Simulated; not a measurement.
**Every step of a relaxation of Pt (triangular monolayer)**

DFT, PBE, PAW with the program's default frozen-core files, scalar-relativistic; a Γ-centred 15×15×1 k mesh, Fermi–Dirac smearing of 0.05 eV, no spin polarisation. The run relaxes the plane's vectors and the atoms.

Command: `dft run input.yaml --threads 1 --pin off --max-ram 3584MiB --backend cpu --events-out ev --progress --plain --runs-dir out` It took 15 s on 1 thread of Intel(R) Xeon(R) Platinum 8259CL CPU @ 2.50GHz (Skylake/Cascade Lake), with other jobs on the host, peak memory 0.45 GiB.

```yaml
crystal:
  lattice:
    - [2.72, 0.0, 0.0]
    - [-1.36, 2.3555890983, 0.0]
    - [0.0, 0.0, 22.0]
  atoms:
    - { symbol: Pt, position: [0.0, 0.0, 0.5] }
  periodic: [true, true, false]
kpoints:
  mp_grid: { grid: [15, 15, 1] }
scf:
  occupations: { method: fermi_dirac, width: 0.05 }
hamiltonian:
  xc: pbe
  pseudopotentials: { kind: paw }
output:
  forces: true
  stress: true
relax:
  f_tol: 0.01
  max_steps: 60
  cell: {}
```

The program lengthens the vector along the normal, which doesn't repeat.

Each step lists its free energy a cell above the last geometry, the cell vectors (Å), and Cartesian positions (Å) with forces (eV/Å).

The first step:

```
step 1  dF = 135.45 meV
  cell 2.7200 0.0000 0.0000  -1.3600 2.3556 0.0000  0.0000 0.0000 23.8000
  Pt 0.0000 0.0000 11.0000   0.0000 0.0000 0.0000
```

Spin–orbit coupling is left out, which matters for the heavy atoms. Where bands touch without spin–orbit coupling, it can open a gap.

Task: Where does the relaxation end, and by which steps?

Result: After 4 geometries, with a shortest distance of 2.607 Å. The further steps:
```
step 2  dF = 4.60 meV
  cell 2.5874 0.0000 0.0000  -1.2937 2.2408 0.0000  0.0000 0.0000 23.8000
  Pt 0.0000 0.0000 11.0000   0.0000 0.0000 0.0000
step 3  dF = 0.50 meV
  cell 2.6125 0.0000 0.0000  -1.3063 2.2625 0.0000  0.0000 0.0000 23.8000
  Pt 0.0000 0.0000 11.0000   0.0000 0.0000 0.0000
step 4  dF = 0.00 meV
  cell 2.6068 0.0000 0.0000  -1.3034 2.2576 0.0000  0.0000 0.0000 23.8000
  Pt 0.0000 0.0000 11.0000   0.0000 0.0000 0.0000
step 5  dF = 1.13 meV  (same geometry on a basis chosen anew; earlier energies don't compare to the last digit)
  cell 2.6068 0.0000 0.0000  -1.3034 2.2576 0.0000  0.0000 0.0000 23.8000
  Pt 0.0000 0.0000 11.0000   0.0000 0.0000 0.0000
```
